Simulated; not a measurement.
BaMgF4 on the sites of the fluorite structure (relaxed group P4/mmm) was relaxed with 3 functionals, cell and atoms free, the symmetry of the start kept (meshes: PBE 6×6×4, r2SCAN 6×6×4, PBEsol 6×6×4). The structure was generated, not taken from experiment, and needn't be the ground state; spin polarisation is off.

The PBEsol result:
Space group P4/mmm (No. 123). a = 3.838 Å, b = 3.838 Å, c = 5.872 Å, α = 90.00°, β = 90.00°, γ = 90.00°
```json
{"atom": "Ba", "site": "1a", "symmetry": "4/mmm", "x": "0.0000", "y": "0.0000", "z": "0.0000"}
{"atom": "F", "site": "4i", "symmetry": "2mm.", "x": "0.0000", "y": "0.5000", "z": "0.7082"}
{"atom": "Mg", "site": "1d", "symmetry": "4/mmm", "x": "0.5000", "y": "0.5000", "z": "0.5000"}
```

The symmetry is P4/mmm (No. 123, tetragonal); conventional cell a = 3.838 Å, c = 5.872 Å, 14.42 Å³ an atom. Ba has 8 F at 2.57 Å; F has 2 Mg at 2.28 Å and 2 Ba at 2.57 Å; Mg has 8 F at 2.28 Å.

Q: Order the functionals by the relaxed volume, smallest first.
A. PBEsol
B. PBE
C. r2SCAN

A: A (14.42 Å³/atom), C (14.52 Å³/atom), B (15.10 Å³/atom).

Q: What lattice does r2SCAN give?

A: a = 3.835 Å, c = 5.926 Å; the volume differs by +0.7 % from PBEsol's. Ba has 8 F at 2.59 Å; F has 2 Mg at 2.27 Å and 2 Ba at 2.59 Å; Mg has 8 F at 2.27 Å.

Q: What lattice does PBE give?

A: a = 3.904 Å, c = 5.944 Å; the volume differs by +4.7 % from PBEsol's. Ba is surrounded by 8 F at 2.61 Å; F is surrounded by 2 Mg at 2.31 Å and 2 Ba at 2.61 Å; Mg is surrounded by 8 F at 2.31 Å.

Q: Held at the r2SCAN cell, what mean stress does PBE find, and does its sign point to its own minimum?

A: Yes. PBE +2.60 GPa, and its relaxed volume is +4.0 % from r2SCAN's. Compression counts positive, so a positive stress asks for a larger cell.

Wall time of the runs with 6 atoms in the input: PBE band structure, 2.7 s; PBEsol relaxation, 11 s; PBE relaxation, 14 s; r2SCAN relaxation, 16 s. They ran on 4 threads of Arm Neoverse V1. Launch command: `dft run input.yaml --threads 4 --pin off --max-ram 6451MiB --backend cpu --events-out ev --progress --plain --runs-dir out`. Each time covers all that its run computed. The hosts were shared, so the times are rough. The program was a development build.
